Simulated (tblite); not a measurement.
# How the settings of tblite move a run on CdO

Simulated with tblite 0.8.0. This is a test of settings. The cell was built from a prototype and was relaxed with r2SCAN in plane waves (unnamed code). Not every such cell is a known phase. All runs are without spin polarisation.

It is cubic, Fm-3m (No. 225); conventional cell a = 4.706 Å, 13.03 Å³ an atom. Cd has 6 O at 2.35 Å; O has 6 Cd at 2.35 Å.

The base run uses GFN1-xTB on a cluster of 64 atoms.

```python
import json
from ase import Atoms
from ase.build import make_supercell
from ase.units import Bohr, GPa, Hartree
from tblite.interface import Calculator

atoms = Atoms(['Cd', 'O'],
              cell=[[0.0, 2.35300138, 2.35300138], [2.35300138, 0.0, 2.35300138], [2.35300138, 2.35300138, 0.0]],
              scaled_positions=[[0.0, 0.0, 0.0], [0.5, 0.5, 0.5]],
              pbc=True)
cluster = make_supercell(atoms, [[-2, 2, 2], [2, -2, 2], [2, 2, -2]])
calc = Calculator('GFN1-xTB', cluster.numbers, cluster.positions / Bohr, lattice=cluster.cell[:] / Bohr, periodic=cluster.pbc)
calc.set('temperature', 0.02 / Hartree)
calc.set('max-iter', 150)
res = calc.singlepoint()
levels = res.get('orbital-energies') * Hartree
nv = round(res.get('orbital-occupations').sum() / 2)
cells = len(cluster) // len(atoms)
out = {'energy_per_cell': res.get('energy') * Hartree / cells, 'homo': levels[nv - 1], 'lumo': levels[nv],
       'stress': (-res.get('virial') * Hartree / cluster.get_volume() / GPa).tolist(), 'charges': res.get('charges')[:len(atoms)].tolist(), 'electrons': 2 * nv / cells}
json.dump(out, open('results.json', 'w'))
for key, value in out.items():
    print(key, value)
```

Command: `python run.py`. It took 2.7 s on 1 thread of Arm Neoverse V1 (shared host), peak memory 0.099 GiB.

It converged with no gap at the points read and a pressure of 26.36 GPa (positive in compression). xTB was fitted to molecules, so gaps, charges and pressures of solids can be far off.

Each further run moved one setting: temperature (electronic temperature in eV); mixer-damping (damping of the charge mixer); charge (charge of the whole cluster); cluster (size of the cluster in conventional cells). Changes are from the base run, which isn't itself converged in every setting; energies of another Hamiltonian, functional, basis or charge aren't compared, and those at a high electronic temperature are mostly its entropy term.

```
                          setting  how it ended  gap change (eV)  energy change (meV/atom)  pressure change (GPa)  time (s)
                temperature = 0.3     converged             0.00                     -41.1                   0.25       2.7
              mixer-damping = 0.7     converged             0.00                       0.0                   0.00       2.7
                temperature = 0.1     converged             0.00                     -10.5                   0.02       2.7
  charge = -2.0 (poor on purpose)     converged                –                         –                      –       2.7
cluster = 1x1x1 (poor on purpose)     converged             0.00                    2251.8                  16.85      0.88
```

mixer-damping = 0.7 changes nothing that matters here.

Spin-orbit coupling is left out.
